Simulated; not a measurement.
# SiSe2: computed properties

The calculation used DFT PBE, scalar-relativistic, plane waves, PAW.

Settings: cutoff 420 eV, Γ-centred mesh 6×6×4 on the computed 12-atom cell, Gaussian smearing of 0.10 eV; no spin polarisation.

The structure is relaxed at this level of theory with its symmetry kept, and needn't be the ground state of this composition.

```cif
data_structure
_symmetry_space_group_name_H-M 'P6_3/mmc'
_symmetry_Int_Tables_number 194
_cell_length_a 7.5856
_cell_length_b 7.5856
_cell_length_c 12.3085
_cell_angle_alpha 90.000
_cell_angle_beta 90.000
_cell_angle_gamma 120.000
_cell_volume 613.36
loop_
_atom_site_label
_atom_site_type_symbol
_atom_site_symmetry_multiplicity
_atom_site_Wyckoff_symbol
_atom_site_fract_x
_atom_site_fract_y
_atom_site_fract_z
_atom_site_occupancy
Si1 Si 4 f 0.33333 0.66667 0.93835 1
Se1 Se 6 g 0.00000 0.50000 0.00000 1
Se2 Se 2 d 0.33333 0.66667 0.75000 1
```

* Space group: P6_3/mmc (No. 194)
* Volume per atom: 51.11 Å³
* Formation energy from the elements' standard states (uncorrected): +0.279 eV/atom
* Kohn–Sham band gap: none (metal)
* Density of states at the Fermi level: 13.8 states/eV per cell
* Orbital (Löwdin) character within 0.5 eV of the Fermi level: Se 4p 87 %

Spin polarisation was left out, and a magnetic state may lie lower.

The cell was found from a structure generator's guess, not taken from experiment. Löwdin shares on free-atom orbitals overweight diffuse shells.

Wall time of the runs with 12 atoms in the input, where recorded: PBE cell relaxation, 4.8 min; PBE single point, 5 min. They ran on one thread of Intel Xeon. Launch command: `dft run input.yaml --threads 1 --pin off --max-ram 2560MiB --backend cpu --events-out ev --progress --plain --runs-dir out`. The times give a sense of scale, and aren't a controlled comparison. The hosts were shared, and the program was a development build.
